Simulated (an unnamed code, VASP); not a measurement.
# Hf3N4 in VASP and in the unnamed code

```
CELL_PARAMETERS angstrom
0.00000 4.50849 4.50849
4.50849 0.00000 4.50849
4.50849 4.50849 0.00000
ATOMIC_POSITIONS crystal
Hf 0.12500 0.12500 0.62500
Hf 0.12500 0.12500 0.12500
Hf 0.75000 0.75000 0.75000
Hf 0.12500 0.62500 0.12500
Hf 0.50000 0.50000 0.50000
Hf 0.62500 0.12500 0.12500
N 0.36745 0.36745 0.89765
N 0.36745 0.89765 0.36745
N 0.89765 0.36745 0.36745
N 0.36745 0.36745 0.36745
N 0.88255 0.88255 0.88255
N 0.35235 0.88255 0.88255
N 0.88255 0.88255 0.35235
N 0.88255 0.35235 0.88255
```

Alike in both runs: task electric field gradients; functional r2SCAN; k mesh 6 × 6 × 6; occupations fermi-dirac, width 0.02 eV; no spin polarisation.

```csv
,VASP,unnamed code
version,VASP 6.6.1,unnamed code
potentials or method,"VASP PAW PBE potentials, release 64 (Hf_pv, N)","plane-wave PAW, scalar-relativistic"
plane-wave cutoff (eV),520,500
valence electrons in the cell,100,196
```

|  | VASP | unnamed code | unnamed code less VASP |
| --- | --- | --- | --- |
| gap on the k mesh at the Fermi level (eV) | 1.31 | 1.27 | -0.034 |
| pressure (GPa) | -0.1 | 1.9 | +2.02 |
| rms of the force components (eV/Å) | 0.064 | 0.040 | -0.0244 |
| Vzz of the field gradient on the site that differs most (V/Å²) | -61.8 | -70.3 | -8.52 |

Atom by atom the forces differ by 0.024 eV/Å (rms over components). The two sets of potentials don't hold the same shells in valence. The unnamed code warned: «gradients_without_spin_orbit».

Caveats: the PAW data sets were made with another functional, which shifts forces and pressure a little (VASP); spin-orbit coupling is left out, which moves the levels of the heavy elements. r2SCAN opens gaps a little over a GGA but as a rule still falls short of measured ones. A k mesh can miss the band edges.

Time and hardware:

- unnamed code: 85 s of wall time on 1 thread (processor not recorded), started by `dft run input.yaml --threads 1 --pin off --max-ram 2560MiB --backend cpu --events-out ev --progress --plain --runs-dir out`.

Each time is that of a single run on a shared host, so it is rough. A time includes anything else that the run computed. The unnamed code was a development build.
